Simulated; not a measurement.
All numbers below come from DFT PBE, scalar-relativistic, plane waves, PAW. Several structures of YMg₂O₂ were relaxed, and the powder pattern of one of them was computed from 10° to 70° in 2θ (λ = 1.5406 Å; lines under 1 % are left out).

Cu Kα1 powder pattern (kinematic, no thermal factors).
```csv
2θ (°),relative intensity
18.51,4
24.70,59
32.55,39
36.39,100
37.53,12
37.70,41
46.69,36
50.51,3
50.64,2
53.27,6
53.53,14
57.71,4
60.60,44
61.39,10
67.84,21
68.17,10
```

Question: Which structure gives it?
A.

```
Y Mg O
1.0
     3.17866    0.00000    0.00000
    -1.58933    2.75280    0.00000
     0.00000    0.00000    8.10284
Y Mg O
1 2 2
Cartesian
  0.0000 0.0000 0.0000
  0.0000 1.8352 5.3264
  1.5893 0.9176 2.7764
  1.5893 0.9176 6.5270
  0.0000 1.8352 1.5759
```

B.

```
Y Mg O
1.0
    -1.94371    1.94371    4.78843
     1.94371   -1.94371    4.78843
     1.94371    1.94371   -4.78843
Y Mg O
1 2 2
Direct
  0.00000 0.00000 0.00000
  0.32870 0.32870 0.00000
  0.67130 0.67130 0.00000
  0.75000 0.25000 0.50000
  0.25000 0.75000 0.50000
```

C.

```
Y Mg O
1.0
     3.52911    0.00000    0.00000
     0.00000    3.52911    0.00000
     0.00000    0.00000    5.51116
Y Mg O
1 2 2
Direct
  0.00000 0.00000 0.00000
  0.00000 0.50000 0.50000
  0.50000 0.00000 0.50000
  0.50000 0.50000 0.25150
  0.50000 0.50000 0.74850
```

Answer: B. Its strongest line, at 2θ = 36.39°, has d = λ/(2 sin θ) = 2.467 Å and is the (1 0 3) reflection of the conventional I4/mmm cell with a = 3.887 Å, c = 9.577 Å. The others have their strongest lines at 10.9° (A); 39.6° (C).

The cells needn't be stable.
